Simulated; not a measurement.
# RuF3 (ReO3 type): response to moved atoms and strain, part 2 of 3

Aim: move atoms of RuF3 (ReO3 type) or strain its cell, and read the forces, the stress and the rise in energy. This structure was made by substitution into a known type, so it needn't be the compound's stable form.

DFT PBE, scalar-relativistic, plane waves, PAW. Earlier steps stand in the parts before.

### 3 Atom 2 (F) moved 0.05 Å along z

The input, input.yaml:

```yaml
crystal:
  lattice:
    - [4.0277621223, 0.0, 0.0]
    - [0.0, 4.0277621223, 0.0]
    - [0.0, 0.0, 4.0277621223]
  atoms:
    - { symbol: Ru, position: [0.0, 0.0, 0.0], spin: 1.4 }
    - { symbol: F, position: [0.5, 0.0, 0.0124138414] }
    - { symbol: F, position: [0.0, 0.0, 0.5] }
    - { symbol: F, position: [0.0, 0.5, 0.0] }
basis:
  ecutwfc: 420
  ecutrho_ratio: 4
kpoints:
  mp_grid: { grid: [8, 8, 8] }
hamiltonian:
  xc: pbe
scf:
  occupations: { method: gaussian, width: 0.05 }
  lower_state_search: "off"
output:
  forces: true
  stress: true
  eigenvalues: true
  populations: true
magnetization:
  spin_polarized: true
checkpoint:
  read: start.run
  write: ck
  compress: false
  write_wavefunctions: false
  write_every: 100000
```

start.run holds the converged state of the cell before the atoms were moved.

Run with:

```sh
dft run input.yaml --threads 2 --pin off --max-ram 2662MiB --backend cpu --events-out ev --progress --plain --runs-dir out
```

What it wrote:

```text
Warning: checkpoint.read: the run can stay near the saved state's solution: 1 site(s) moved relative to the saved geometry (max |Δs| = 1.241e-2 fractional); the SCF starts from the saved state under `checkpoint.density_extrapolation: transplant`, in force with no word given. A run without `checkpoint.read` takes nothing of the state. A lower free energy from it at the same positions (and U, V and field ramp, if any), with starting moments typed, shows a solution that this start missed, and an equal or higher one rules none out (checkpoint.read, Limitations, in the input reference)
Warning: RAYON_NUM_THREADS=2 ignored (pool sized by the plan → 2); use --threads N
Engine: dft, aarch64-unknown-linux-gnu
Pseudopotentials: kind: paw
Pseudopotential: Ru, paw, valence charge 16, recommended cutoff 420 eV (normal), Ru.paw
Pseudopotential: F, paw, valence charge 7, recommended cutoff 420 eV (normal), F.paw
Functional definition: PBE
  parameter kappa = 0.804
  parameter beta = 0.06672455060314922
  exchange = pbe_x(kappa = kappa, mu = beta*pi^2/3)
  correlation = pbe_c(beta = beta)
Crystal: 4 atoms, lattice volume = 65.342 Å³
Basis set: ecut = 420 eV, 1309 PW (Γ), exchange–correlation on 54×54×54 points (8 copies of the dense FFT grid, shifted against one another)
Bands: 24, of which v1, the nominal top of the filled ones, is band 19 counted from 1 (18 counted from 0)
Symmetry: 4 space group operations
Space group: Pmm2 (ITA 25), of the structure as read, at distance tolerance 4.0e-5 Å
Magnetic group: BNS 25.57 (UNI 155), of the structure as read, at distance tolerance 4.0e-5 Å
k-points: 125 of 512 (time reversal used)
Non-local potential: Ru, projectors of the file, l = 0: 3, l = 1: 2, l = 2: 2, l = 3: 1
Non-local potential: F, projectors of the file, l = 0: 2, l = 1: 2, l = 2: 1
PAW form: soft (Blöchl's): semilocal exchange-correlation on the pseudo side does not see the compensation charge
PAW one-centre angular grid: Ru, 590 points (default); XC on 64 Gauss nodes
PAW one-centre angular grid: F, 110 points (default); XC on 64 Gauss nodes
Initial density: read from a saved state, or passed on in memory by an earlier SCF of this step, an earlier step, the calling program or the single point that the run made first, carried with its atoms to this geometry
Starting moments: Σ|m| = 1.4 μB on 1 of 4 sites; this step starts from the density that it was given
Initial wavefunctions: pseudopotential atomic-orbital guess
Functional: x = pbe(κ = 0.804, μ = 0.2195149727645171), c = pbe(β = 0.06672455060314922)
iter 1 solved again at ethr=6.98e-6 eV; its pass at ethr=3.10e-3 eV (dr2=2.58e-3 eV) is discarded
SCF iter   1: F=—  HF=-8301.336735 eV  |F-HF|=—  |Δ(HF+E_count)|=         —  Δρ=3.05e-3 (↑3.05e-3 ↓2.48e-3)  dr2=2.59e-3  dr2_m=3.61e-4  M=1.943 μB ∫|m|=1.962 μB  β_m=0.30  ethr=6.98e-6  ⟨swp⟩=2.2  Hψ=38275  notcnv=0
preconditioner: auto → none  [metal: Δε(μ)=0.003 eV  Ē_g=14.161 eV  σ=0.050 eV  W_gap=0.03  n_scr=18 (ndim 8)  ℏωp=24.7 eV  f_vac=0.321  D(μ)=5.26/eV (n_scr^D=56)]
SCF iter   2: F=—  HF=-8301.336760 eV  |F-HF|=—  |Δ(HF+E_count)|=   2.52e-5  Δρ=2.08e-3 (↑2.08e-3 ↓1.62e-3)  dr2=1.03e-3  dr2_m=1.91e-4  M=1.943 μB ∫|m|=1.962 μB  β_m=0.55  ethr=6.98e-6  ⟨swp⟩=1.1  Hψ=6027  notcnv=0
SCF iter   3: F=—  HF=-8301.337101 eV  |F-HF|=—  |Δ(HF+E_count)|=   3.41e-4  Δρ=4.40e-4 (↑4.21e-4 ↓4.40e-4)  dr2=2.41e-4  dr2_m=1.30e-5  M=1.943 μB ∫|m|=1.962 μB  β_m=0.47  ethr=2.77e-6  ⟨swp⟩=2.0  Hψ=9539  notcnv=0
SCF iter   4: F=—  HF=-8301.337064 eV  |F-HF|=—  |Δ(HF+E_count)|=   3.76e-5  Δρ=1.95e-4 (↑1.95e-4 ↓1.43e-4)  dr2=1.63e-5  dr2_m=4.56e-6  M=1.942 μB ∫|m|=1.961 μB  β_m=0.51  ethr=6.51e-7  ⟨swp⟩=2.0  Hψ=8830  notcnv=0
SCF iter   5: F=—  HF=-8301.337072 eV  |F-HF|=—  |Δ(HF+E_count)|=   8.17e-6  Δρ=5.42e-5 (↑5.42e-5 ↓4.52e-5)  dr2=2.23e-6  dr2_m=4.91e-7  M=1.942 μB ∫|m|=1.961 μB  β_m=0.49  ethr=4.40e-8  ⟨swp⟩=2.1  Hψ=8851  notcnv=0
SCF iter   6: F=—  HF=-8301.337072 eV  |F-HF|=—  |Δ(HF+E_count)|=   2.79e-8  Δρ=3.91e-5 (↑1.83e-5 ↓3.91e-5)  dr2=5.88e-7  dr2_m=2.78e-7  M=1.942 μB ∫|m|=1.961 μB  β_m=0.51  ethr=6.02e-9  ⟨swp⟩=2.1  Hψ=9028  notcnv=0
iter 7 did not close the SCF: its close was put off for a magnetic moment that had not settled (scf_convergence_deferred on its scf_iter line)
SCF iter   7: F=-8301.337072 eV  HF=-8301.337072 eV  |F-HF|=1.66e-8  |Δ(HF+E_count)|=   2.42e-8  Δρ=1.96e-5 (↑6.63e-6 ↓1.96e-5)  dr2=6.06e-8  dr2_m=8.23e-8  M=1.942 μB ∫|m|=1.961 μB  β_m=0.73  ethr=2.70e-10  ⟨swp⟩=2.8  Hψ=22382  notcnv=0
iter 8 did not close the SCF: its close was put off for a magnetic moment that had not settled (scf_convergence_deferred on its scf_iter line)
SCF iter   8: F=-8301.337072 eV  HF=-8301.337072 eV  |F-HF|=6.79e-9  |Δ(HF+E_count)|=   5.87e-8  Δρ=7.76e-6 (↑2.98e-6 ↓7.76e-6)  dr2=1.87e-8  dr2_m=1.09e-8  M=1.942 μB ∫|m|=1.961 μB  β_m=0.77  ethr=1.64e-10  ⟨swp⟩=2.0  Hψ=21646  notcnv=0
SCF iter   9: F=-8301.337072 eV  HF=-8301.337072 eV  |F-HF|=1.70e-9  |Δ(HF+E_count)|=   4.30e-9  Δρ=2.25e-6 (↑1.42e-6 ↓2.25e-6)  dr2=2.82e-9  dr2_m=9.13e-10  M=1.942 μB ∫|m|=1.961 μB  ethr=5.07e-11  ⟨swp⟩=2.0  Hψ=19552  notcnv=0
SCF 1 converged in 9 iterations: F = -8301.337072 eV  dr2 = 2.82e-9
SCF converged after 9 iterations
Magnetization: 1.9420 μB (19.4710 up, 17.5290 down)
Absolute magnetization: 1.9635 μB (∫|ρ↑−ρ↓|, with the PAW one-centre terms)
Spin contamination: 0.0045 ħ² per cell (⟨S²⟩ above its minimum at these occupations)
Per-site moments (μB) at R_I (Å): [(1.2670935264207275, 0.8307259377243752), (0.08566028320737572, 0.8309819337603909), (0.08711243248716076, 0.8307259377243752), (0.08717556698809108, 0.8307259377243752)]
Free energy (F): -8301.337072 eV
Harris-Foulkes:  -8301.337072 eV  (|F-HF|=1.70e-9)
Internal energy: -8301.330511 eV  (E = F + TS)
E sigma→0 (E₀):  -8301.333791 eV
Entropy (-TS):   -0.006561 eV (-1.640 meV/atom)
Fermi energy:    4.557932 eV
--- Per-component energies (eV) ---
  E_band       = -493.737822
  E_kinetic    = 1124.275170
  E_local      = -4855.153608  (includes V_loc(G=0)·N_el)
  E_nonlocal   = 568.990524
  E_hartree    = 1813.314997
  E_xc         = -423.936262
  E_vxc        = -537.919483  (∫ρ·V_xc dr)
  E_paw        = -4063.233604  (= ΣΔE_a)
  E_vpaw       = -420.569492  (= ΣTr[D̂ρ^β])
  E_aug_tail   = 0.006272  (compensation charges beyond the density's cutoff)
  E_ewald      = -2465.594001
  E_smearing   = -0.006561  (= −TS)
  E_closure    = 0.000000  (closes the sum)
  Σ components = -8301.337072   (vs F -8301.337072, Δ=0.00e0)
--- Forces (eV/Å), atoms counted from 1 ---
  atom   1  Ru     0.00000000     0.00000000     0.05745806
  atom   2  F      0.00000000     0.00000000    -0.08418347
  atom   3  F      0.00000000     0.00000000     0.03714963
  atom   4  F      0.00000000     0.00000000    -0.01040223
  max |Σ_I F_I| component: 2.20e-5 eV/Å
--- Stress (GPa, compression-positive) ---
        0.010649       0.000000       0.000000
        0.000000      -0.015579       0.000000
        0.000000       0.000000      -0.030396
  P = ⅓ Tr σ = -0.0118 GPa (-0.118 kbar)
--- Band table (eV; the first three rows and the last of 250) ---
  k-point 0 ↑: bands = ["-69.6444", "-39.6705", "-39.6639", "-39.6614", "-19.8577", "-19.5177", "-19.5089", "-1.8880", "-1.8877", "-1.8857", "-0.2052", "-0.2029", "-0.2023", "-0.1310", "-0.1306", "-0.1259", "2.1583", "2.1592", "2.1812", "3.6376", "3.6485", "8.2115", "15.2208", "17.0966"]
  k-point 1 ↑: bands = ["-69.6443", "-39.6704", "-39.6673", "-39.6613", "-19.8317", "-19.5129", "-19.4890", "-2.2301", "-1.8750", "-1.8741", "-0.3778", "-0.3584", "-0.3555", "-0.1634", "-0.1562", "-0.1449", "2.1616", "2.3986", "2.4188", "3.6439", "4.1213", "8.4466", "14.9009", "16.3608"]
  k-point 2 ↑: bands = ["-69.6442", "-39.6756", "-39.6702", "-39.6611", "-19.7818", "-19.5107", "-19.4166", "-3.0088", "-1.8369", "-1.8321", "-0.7239", "-0.7135", "-0.6000", "-0.1818", "-0.1648", "-0.1576", "2.1674", "2.8905", "2.9071", "3.6469", "4.9870", "9.1338", "13.8418", "16.5231"]
  k-point 124 ↓: bands = ["-68.3955", "-38.3782", "-38.3770", "-38.3759", "-19.1117", "-19.1088", "-19.1035", "-3.6814", "-3.6684", "-3.5186", "-1.9187", "-1.9144", "-1.9130", "0.6387", "0.6409", "0.6436", "5.3173", "5.3239", "5.3253", "8.5883", "8.6018", "12.9312", "15.2512", "15.2736"]
--- Löwdin populations: 4 sites ---
  site symbol       q [e]    m [muB]
     0     Ru     14.5370     1.5941
     1      F      7.4444     0.1010
     2      F      7.4437     0.1026
     3      F      7.4438     0.1026
  spilling = 0.003543 (of n_electrons = 37.000000)
```

Wall time 26 s (2 threads of Arm Neoverse V2, shared host); peak memory 0.57 GiB.

In short: volume 16.335 Å³/atom, pressure -0.01 GPa, metallic, spin moments in the atoms' spheres Ru 1.27; F 0.09 μB.

Forces on the atoms, as numbers:

```
atom  x (eV/Å)  y (eV/Å)  z (eV/Å)
 Ru1     0.000     0.000     0.057
  F2     0.000     0.000    -0.084
  F3     0.000     0.000     0.037
  F4     0.000     0.000    -0.010
```

### 4 Strain e2 = -0.02, atoms carried along

The input, input.yaml:

```yaml
crystal:
  lattice:
    - [4.0277621223, 0.0, 0.0]
    - [0.0, 3.9472068799, 0.0]
    - [0.0, 0.0, 4.0277621223]
  atoms:
    - { symbol: Ru, position: [0.0, 0.0, 0.0], spin: 1.4 }
    - { symbol: F, position: [0.5, 0.0, 0.0] }
    - { symbol: F, position: [0.0, 0.0, 0.5] }
    - { symbol: F, position: [0.0, 0.5, 0.0] }
basis:
  ecutwfc: 420
  ecutrho_ratio: 4
kpoints:
  mp_grid: { grid: [8, 8, 8] }
hamiltonian:
  xc: pbe
scf:
  occupations: { method: gaussian, width: 0.05 }
output:
  forces: true
  stress: true
  eigenvalues: true
  populations: true
magnetization:
  spin_polarized: true
```

Run with:

```sh
dft run input.yaml --threads 2 --pin off --max-ram 2662MiB --backend cpu --events-out ev --progress --plain --runs-dir out
```

What it wrote:

```text
Warning: RAYON_NUM_THREADS=2 ignored (pool sized by the plan → 2); use --threads N
[... 9 set-up lines as earlier in the session ...]
Crystal: 4 atoms, lattice volume = 64.035 Å³
Basis set: ecut = 420 eV, 1253 PW (Γ), exchange–correlation on 54×54×54 points (8 copies of the dense FFT grid, shifted against one another)
Bands: 24, of which v1, the nominal top of the filled ones, is band 19 counted from 1 (18 counted from 0)
Symmetry: 16 space group operations
Space group: P4/mmm (ITA 123), of the structure as read, at distance tolerance 4.0e-5 Å
Magnetic group: BNS 123.339 (UNI 999), of the structure as read, at distance tolerance 4.0e-5 Å
k-points: 75 of 512
[... 5 set-up lines as earlier in the session ...]
Initial density: superposition of atomic densities (chi_scale 0.1, normalization cell, long waves kept (reshape's long-wave potential 0.03 eV rms))
Starting moments: Σ|m| = 1.4 μB on 1 of 4 sites
[... 2 set-up lines as earlier in the session ...]
SCF iter   1: F=—  HF=-8302.487694 eV  |F-HF|=—  |Δ(HF+E_count)|=         —  Δρ=6.78e-2 (↑6.78e-2 ↓5.60e-2)  dr2=6.12e0  dr2_m=2.57e-1  M=1.969 μB ∫|m|=1.973 μB  β_m=0.30  ethr=3.10e-3  ⟨swp⟩=6.3  Hψ=16011  notcnv=0
Mixer restart at iter 1: flushing history
preconditioner: auto → none  [metal: Δε(μ)=0.005 eV  Ē_g=13.732 eV  σ=0.050 eV  W_gap=0.06  n_scr=18 (ndim 8)  ℏωp=25.0 eV  f_vac=0.277  D(μ)=4.30/eV (n_scr^D=32)  sad-step TF]
SCF iter   2: F=—  HF=-8301.324434 eV  |F-HF|=—  |Δ(HF+E_count)|=    1.16e0  Δρ=4.06e-2 (↑4.06e-2 ↓2.50e-2)  dr2=1.26e0  dr2_m=1.20e-1  M=1.945 μB ∫|m|=1.952 μB  β_m=0.41  ethr=3.10e-3  ⟨swp⟩=2.7  Hψ=7693  notcnv=0  defer=139
SCF iter   3: F=—  HF=-8301.201751 eV  |F-HF|=—  |Δ(HF+E_count)|=   1.23e-1  Δρ=1.41e-2 (↑1.41e-2 ↓1.03e-2)  dr2=6.63e-2  dr2_m=1.73e-2  M=1.908 μB ∫|m|=1.919 μB  β_m=0.52  ethr=3.10e-3  ⟨swp⟩=2.1  Hψ=5963  notcnv=0  defer=146
SCF iter   4: F=—  HF=-8301.262089 eV  |F-HF|=—  |Δ(HF+E_count)|=         —  Δρ=3.87e-3 (↑3.87e-3 ↓3.16e-3)  dr2=5.21e-3  dr2_m=1.79e-3  M=1.905 μB ∫|m|=1.920 μB  β_m=0.52  ethr=1.79e-4  ⟨swp⟩=2.0  Hψ=6786  notcnv=0  defer=146
Mixer restart at iter 4: flushing history
SCF iter   5: F=—  HF=-8301.295966 eV  |F-HF|=—  |Δ(HF+E_count)|=   3.39e-2  Δρ=2.32e-3 (↑2.32e-3 ↓2.25e-3)  dr2=6.43e-3  dr2_m=4.18e-4  M=1.899 μB ∫|m|=1.915 μB  β_m=0.67  ethr=1.41e-5  ⟨swp⟩=2.0  Hψ=6415  notcnv=0  defer=146
SCF iter   6: F=—  HF=-8301.317194 eV  |F-HF|=—  |Δ(HF+E_count)|=   2.12e-2  Δρ=1.21e-3 (↑1.21e-3 ↓9.32e-4)  dr2=6.25e-4  dr2_m=8.31e-5  M=1.893 μB ∫|m|=1.911 μB  β_m=0.69  ethr=1.41e-5  ⟨swp⟩=2.0  Hψ=7057  notcnv=0  defer=145
SCF iter   7: F=—  HF=-8301.320751 eV  |F-HF|=—  |Δ(HF+E_count)|=   3.56e-3  Δρ=4.12e-4 (↑4.12e-4 ↓3.20e-4)  dr2=1.06e-4  dr2_m=1.18e-5  M=1.889 μB ∫|m|=1.907 μB  β_m=0.79  ethr=1.69e-6  ⟨swp⟩=2.4  Hψ=6823  notcnv=0  defer=145
SCF iter   8: F=—  HF=-8301.321309 eV  |F-HF|=—  |Δ(HF+E_count)|=   5.57e-4  Δρ=2.17e-4 (↑2.17e-4 ↓1.02e-4)  dr2=3.09e-5  dr2_m=4.42e-6  M=1.885 μB ∫|m|=1.903 μB  β_m=0.77  ethr=2.87e-7  ⟨swp⟩=2.1  Hψ=5972  notcnv=0  defer=145
SCF iter   9: F=—  HF=-8301.320375 eV  |F-HF|=—  |Δ(HF+E_count)|=   9.33e-4  Δρ=1.08e-4 (↑1.08e-4 ↓1.02e-4)  dr2=3.07e-6  dr2_m=4.26e-6  M=1.883 μB ∫|m|=1.901 μB  β_m=0.88  ethr=8.34e-8  ⟨swp⟩=2.0  Hψ=6373  notcnv=0  defer=145
SCF iter  10: F=—  HF=-8301.320376 eV  |F-HF|=—  |Δ(HF+E_count)|=   5.11e-7  Δρ=6.77e-5 (↑6.77e-5 ↓6.40e-5)  dr2=4.58e-6  dr2_m=8.59e-7  M=1.882 μB ∫|m|=1.900 μB  β_m=0.87  ethr=8.29e-9  ⟨swp⟩=2.0  Hψ=6238  notcnv=0  defer=145
SCF iter  11: F=—  HF=-8301.320376 eV  |F-HF|=—  |Δ(HF+E_count)|=   2.84e-7  Δρ=3.68e-5 (↑3.55e-5 ↓3.68e-5)  dr2=1.73e-6  dr2_m=3.73e-8  M=1.881 μB ∫|m|=1.899 μB  β_m=0.72  ethr=8.29e-9  ⟨swp⟩=2.0  Hψ=6001  notcnv=0  defer=145
SCF iter  12: F=—  HF=-8301.320375 eV  |F-HF|=—  |Δ(HF+E_count)|=   3.08e-7  Δρ=1.77e-5 (↑1.50e-5 ↓1.77e-5)  dr2=2.83e-7  dr2_m=3.24e-8  M=1.881 μB ∫|m|=1.899 μB  β_m=0.86  ethr=4.69e-9  ⟨swp⟩=2.7  Hψ=5911  notcnv=0  defer=145
SCF iter  13: F=—  HF=-8301.320375 eV  |F-HF|=—  |Δ(HF+E_count)|=   1.20e-9  Δρ=3.96e-6 (↑3.63e-6 ↓3.96e-6)  dr2=1.24e-8  dr2_m=1.89e-9  M=1.881 μB ∫|m|=1.899 μB  β_m=0.93  ethr=7.66e-10  ⟨swp⟩=2.0  Hψ=5257  notcnv=0  defer=145
SCF iter  14: F=-8301.320375 eV  HF=-8301.320375 eV  |F-HF|=2.20e-10  |Δ(HF+E_count)|=   1.44e-9  Δρ=9.32e-7 (↑2.99e-7 ↓9.32e-7)  dr2=3.68e-10  dr2_m=1.16e-10  M=1.881 μB ∫|m|=1.899 μB  ethr=3.36e-11  ⟨swp⟩=5.9  Hψ=12778  notcnv=0
SCF 1 converged in 14 iterations: F = -8301.320375 eV  dr2 = 3.68e-10
Initial density: read from a saved state, or passed on in memory by an earlier SCF of this step, an earlier step, the calling program or the single point that the run made first
Starting moments: Σ|m| = 1.4 μB on 1 of 4 sites; this step starts from the density that it was given
Initial wavefunctions: those read from a saved state, or passed on in memory by an earlier step or the calling program
iter 1 solved again at ethr=1.00e-12 eV; its pass at ethr=2.70e-6 eV (dr2=3.71e-10 eV) is discarded
SCF iter   1: F=—  HF=-8301.320375 eV  |F-HF|=—  |Δ(HF+E_count)|=         —  Δρ=9.34e-7 (↑3.04e-7 ↓9.34e-7)  dr2=3.71e-10  dr2_m=1.16e-10  M=1.881 μB ∫|m|=1.899 μB  ethr=1.00e-12  ⟨swp⟩=1.0  Hψ=18379  notcnv=0
preconditioner: auto → none  [metal: Δε(μ)=0.011 eV  Ē_g=14.341 eV  σ=0.050 eV  W_gap=0.13  n_scr=18 (ndim 8)  ℏωp=25.0 eV  f_vac=0.314  D(μ)=4.40/eV (n_scr^D=48)]
SCF iter   2: F=—  HF=-8301.268231 eV  |F-HF|=—  |Δ(HF+E_count)|=   5.21e-2  Δρ=3.55e-3 (↑3.55e-3 ↓2.27e-3)  dr2=1.93e-2  dr2_m=9.90e-4  M=0.013 μB ∫|m|=0.027 μB  ethr=2.70e-6  ⟨swp⟩=1.0  Hψ=19715  notcnv=0
SCF iter   3: F=—  HF=-8301.263819 eV  |F-HF|=—  |Δ(HF+E_count)|=   4.41e-3  Δρ=1.04e-3 (↑1.04e-3 ↓8.40e-4)  dr2=1.22e-3  dr2_m=9.57e-5  M=0.229 μB ∫|m|=0.233 μB  ethr=2.70e-6  ⟨swp⟩=1.0  Hψ=11274  notcnv=0
an SCF towards the filling of the open d shells in which the orbitals that avoid the neighbouring atoms hold both spins ahead of the others, with the run's symmetry operations kept, reached no lower state that the run goes on to. This is no proof of a minimum
SCF converged after 14 iterations
Magnetization: 1.8808 μB (19.4404 up, 17.5596 down)
Absolute magnetization: 1.9008 μB (∫|ρ↑−ρ↓|, with the PAW one-centre terms)
Spin contamination: 0.0040 ħ² per cell (⟨S²⟩ above its minimum at these occupations)
Per-site moments (μB) at R_I (Å): [(1.1954603859317339, 0.814111418979375), (0.07907609416605163, 0.8307259377243752), (0.07907609416605155, 0.8307259377243752), (0.09994042989547212, 0.814111418979375)]
Free energy (F): -8301.320375 eV
Harris-Foulkes:  -8301.320375 eV  (|F-HF|=2.20e-10)
Internal energy: -8301.314875 eV  (E = F + TS)
E sigma→0 (E₀):  -8301.317625 eV
Entropy (-TS):   -0.005500 eV (-1.375 meV/atom)
Fermi energy:    4.838398 eV
--- Per-component energies (eV) ---
  E_band       = -486.567966
  E_kinetic    = 1125.550376
  E_local      = -4831.993976  (includes V_loc(G=0)·N_el)
  E_nonlocal   = 569.197735
  E_hartree    = 1804.923672
  E_xc         = -424.259649
  E_vxc        = -538.373896  (∫ρ·V_xc dr)
  E_paw        = -4063.437598  (= ΣΔE_a)
  E_vpaw       = -420.802180  (= ΣTr[D̂ρ^β])
  E_aug_tail   = 0.006212  (compensation charges beyond the density's cutoff)
  E_ewald      = -2481.301647
  E_smearing   = -0.005500  (= −TS)
  E_closure    = 0.000000  (closes the sum)
  Σ components = -8301.320375   (vs F -8301.320375, Δ=0.00e0)
--- Forces (eV/Å), atoms counted from 1 ---
  atom   1  Ru    -0.00000000     0.00000000     0.00000000
  atom   2  F     -0.00000000     0.00000000    -0.00000000
  atom   3  F      0.00000000     0.00000000    -0.00000000
  atom   4  F     -0.00000000     0.00000000     0.00000000
  max |Σ_I F_I| component: 1.28e-29 eV/Å
--- Stress (GPa, compression-positive) ---
        0.839604       0.000000       0.000000
        0.000000       4.559310       0.000000
        0.000000       0.000000       0.839604
  P = ⅓ Tr σ = 2.0795 GPa (20.795 kbar)
--- Band table (eV; the first three rows and the last of 150) ---
  k-point 0 ↑: bands = ["-69.3457", "-39.4265", "-39.3497", "-39.3497", "-19.8687", "-19.3842", "-19.2218", "-1.8699", "-1.6695", "-1.6695", "-0.1965", "-0.1965", "0.0326", "0.1255", "0.1255", "0.1711", "2.4067", "2.4067", "2.4773", "3.9403", "4.0532", "8.4979", "15.6734", "17.4210"]
  k-point 1 ↑: bands = ["-69.3457", "-39.4265", "-39.3532", "-39.3496", "-19.8601", "-19.3620", "-19.2021", "-1.9850", "-1.8572", "-1.6552", "-0.3510", "-0.1955", "-0.1028", "-0.0619", "0.0601", "0.1162", "2.4090", "2.6508", "2.7172", "4.0193", "4.4618", "8.7280", "15.2769", "16.7009"]
  k-point 2 ↑: bands = ["-69.3456", "-39.4263", "-39.3615", "-39.3495", "-19.8431", "-19.3262", "-19.1302", "-2.7341", "-1.8198", "-1.6128", "-0.5750", "-0.4589", "-0.4331", "-0.1918", "-0.0053", "0.1045", "2.4147", "3.1480", "3.2095", "4.0260", "5.3433", "9.4033", "14.1386", "16.9259"]
  k-point 74 ↓: bands = ["-68.1389", "-38.2033", "-38.1020", "-38.1020", "-19.1707", "-18.8278", "-18.8278", "-3.8974", "-3.3951", "-3.2777", "-1.9131", "-1.9131", "-1.6429", "0.7912", "0.7912", "0.9222", "5.5882", "5.6544", "5.6544", "8.8907", "9.1301", "13.1419", "15.6039", "15.6477"]
--- Löwdin populations: 4 sites ---
  site symbol       q [e]    m [muB]
     0     Ru     14.5456     1.5351
     1      F      7.4504     0.0940
     2      F      7.4504     0.0940
     3      F      7.4228     0.1169
  spilling = 0.003539 (of n_electrons = 37.000000)
```

It took 26 s on 2 threads of Arm Neoverse V2, shared host; peak memory 0.76 GiB.

This gives: volume 16.009 Å³/atom, pressure 2.08 GPa, no gap, spin moments in the atoms' spheres Ru 1.20; F 0.08, 0.10 μB.

(Continued in part 3 of 3.)
